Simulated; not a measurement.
# Is this Be3N2 structure a true minimum?

It was reached by relaxing an invented guess, and it needn't be the stable form of this composition.

The calculation used DFT PBE, scalar-relativistic, plane waves, PAW. Settings: cutoff 420 eV, Γ-centred mesh 4×4×4 on the computed 10-atom cell, Gaussian smearing of 0.02 eV; no spin polarisation.

The cell below (10 atoms, space group I4_132 (No. 214)) is relaxed within its symmetry.

```xyz
10
Lattice="-4.3023 4.3023 4.3023 4.3023 -4.3023 4.3023 4.3023 4.3023 -4.3023" Properties=species:S:1:pos:R:3 pbc="T T T"
Be    4.3023    2.1511    3.2267
Be    2.1511    3.2267    4.3023
Be    3.2267    4.3023    2.1511
Be    5.3778    0.0000    2.1511
Be    2.1511    5.3778    0.0000
Be    0.0000    2.1511    5.3778
N     3.2267    3.2267    3.2267
N     1.0756    5.3778   -1.0756
N     5.3778   -1.0756    1.0756
N    -1.0756    1.0756    5.3778
```

For the test it was strained at random (σ = 1.5 % a component), the atoms were moved at random (σ = 0.05 Å), and all was relaxed again on a coarse 2×2×2 mesh (in the run’s order of axes) with 0.10 eV smearing, with no symmetry imposed.

Task: What happens?

Result: It returns, within 1 meV/atom of the unmoved cell on that mesh and with the same symmetry when read at 0.1 Å (P1 at 0.01 Å, so small strains and shifts remain). So it is stable against the distortions that fit this cell and that this random move excites. Modes that don't fit the cell aren't tested.

Wall time of the runs with 10 atoms in the input, where recorded: PBE single point, 1.7 s; PBE cell relaxation (2 runs), 20 to 30 s each. They ran on one thread of Arm Neoverse V2. Launch command: `dft run input.yaml --threads 1 --pin off --max-ram 2560MiB --backend cpu --events-out ev --progress --plain --runs-dir out`. Each time covers all that its run computed. The hosts were shared, so the times are rough. The program was a development build.
